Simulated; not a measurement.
Equation of state of sodium, fcc

Computed with an electronic-structure code, DFT, BLYP, plane waves (420 eV) with PAW, scalar-relativistic. (PAW data from PBE, frozen cores regenerated.)

The cell is scaled uniformly from the relaxed one, with fractional coordinates and shape fixed. Energies are extrapolated to zero smearing, pressures are those at the given smearing. Magnetic state: spin not included.

```tsv
V (Å³/atom)	E − E₀ (meV/atom)	P (GPa)
32.926	14.1	1.16
34.423	5.7	0.69
35.920	1.2	0.31
37.416	0.0	0.00
38.913	1.4	-0.26
40.410	5.1	-0.47
41.906	10.5	-0.65
```

Q: Fit a third-order Birch-Murnaghan equation.

A: V₀ = 37.31 Å³/atom, B₀ = 7.2 GPa, B₀′ = 3.9.

Time and hardware: 7 timed runs behind this (BLYP equation of state) took 0.68 to 1.2 s of wall time each (median 0.81 s), on 2 threads (processor not recorded). The program was a development build.
